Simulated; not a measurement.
Free-standing sheet of LaSeCl, relaxed with PBE+D3(BJ):

```xyz
3
Lattice="4.1596 0.0000 0.0000 -2.0798 3.6024 0.0000 0.0000 0.0000 32.0000" Properties=species:S:1:pos:R:3 pbc="T T F"
La    0.0000    0.0000   16.0784
Se    0.0000    2.4016   17.6857
Cl    0.0000    2.4016   14.2359
```

All runs: unnamed code, plane waves and PAW. First level: PBE+D3(BJ), scalar-relativistic. Cutoff 420 eV; k points 9×9×1 on the computed 3-atom cell (Γ-centred); Gaussian smearing, width 0.02 eV; no spin polarisation. No periodic images along c.

* Band gap on the sampled k points: 2.35 eV
* Least direct gap: 2.35 eV (the gap is direct)
* Ionisation potential from the Kohn-Sham band edge: 7.12 eV (top face), 6.43 eV (bottom face)
* Electron affinity from the Kohn-Sham band edge: 4.77 eV (top face), 4.08 eV (bottom face)

**Question.** What does r2SCAN give at the same atoms (9×9×1 mesh, 500 eV)?

**Answer.** Band gap on the sampled k points 2.62 eV; least direct gap 2.62 eV (the gap is direct); ionisation potential from the Kohn-Sham band edge 7.48 eV (top face), 6.63 eV (bottom face); electron affinity from the Kohn-Sham band edge 4.85 eV (top face), 4.00 eV (bottom face).

Spin-orbit coupling is left out, which matters for the bands of heavy elements. Empty f levels come out too low without a Hubbard U and can form the conduction band's edge or flat bands above it. The sheet is a generated trial structure of the 1H type, which may not exist. An odd k mesh misses the midpoints of the zone's edges, so a slab's gap and band edges read on it can be off.

Wall time of the runs with 3 atoms in the input: PBE+D3(BJ) cell relaxation, 14 s; r2SCAN single point, 23 s. They ran on 2 threads of Intel Xeon Platinum 8488C (Sapphire Rapids). Launch command: `dft run input.yaml --threads 2 --pin off --max-ram 5632MiB --backend cpu --events-out ev --progress --plain --runs-dir out`. The times give a sense of scale, and aren't a controlled comparison. The hosts were shared, and the program was a development build.
